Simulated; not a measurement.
Theory: DFT PBE, scalar-relativistic, plane waves, PAW. All cells share a 420 eV cutoff and Γ-centred k meshes spaced at most about 0.3 Å⁻¹ (about 0.25 or finer for metals, 2π included). No spin polarisation.

These are static total energies at zero pressure.

Question: Which of these relaxed structures of Ga₄SnS₃ is the lowest in energy?
A.

```xyz
16
Lattice="3.5818 0.0000 0.0000 -1.7909 3.1019 0.0000 0.0000 0.0000 36.9583" Properties=species:S:1:pos:R:3 pbc="T T T"
Ga    0.0000    0.0000   35.7254
Ga    0.0000    0.0000    1.2329
Ga    1.7909    1.0340   10.0729
Ga    1.7909    1.0340    7.6033
Ga    1.7909    1.0340   14.8306
Ga    0.0000    2.0679   26.8854
Ga    0.0000    2.0679   29.3550
Ga    0.0000    2.0679   22.1277
Sn    0.0000    2.0679   17.1906
Sn    1.7909    1.0340   19.7677
S     1.7909    1.0340   34.6197
S     0.0000    2.0679    2.3386
S     0.0000    0.0000   11.1836
S     0.0000    0.0000    6.4981
S     0.0000    0.0000   25.7748
S     0.0000    0.0000   30.4602
```

B.

```xyz
8
Lattice="3.9211 0.0000 0.0000 0.0000 3.9211 0.0000 0.0000 0.0000 10.5849" Properties=species:S:1:pos:R:3 pbc="T T T"
Ga    0.0000    0.0000    2.7975
Ga    1.9606    1.9606    0.0000
Ga    0.0000    0.0000    7.7875
Ga    1.9606    1.9606    5.2925
Sn    0.0000    0.0000    0.0000
S     1.9606    1.9606    7.6959
S     0.0000    0.0000    5.2925
S     1.9606    1.9606    2.8890
```

Answer: A. The other, B, lies 154 meV/atom higher. Forms: A P-3m1; B P4/mmm. Counting S atoms around Ga and Sn (those within 1.25 times the shortest such distance or 1.15 times the sum of covalent radii; a plus sign parts nearer from farther groups; the shortest distance is added where it is long for a bond; a slash parts the counts of unlike sites): A has Ga 3/3 from 4.2 Å, Sn 3+3 from 6.4 Å; B has Ga 2 from 2.9 Å/1+4/2+4, Sn 8 from 4.0 Å. Both come from invented guesses.

No dispersion correction is applied, so the spacing and binding between layers, chains or molecules are poorly described (P-3m1), and this can change margins and order among such cells. Cells relaxed within their symmetry can be saddle points. Some candidate types were left out of the draw beforehand, so a known form may be missing.
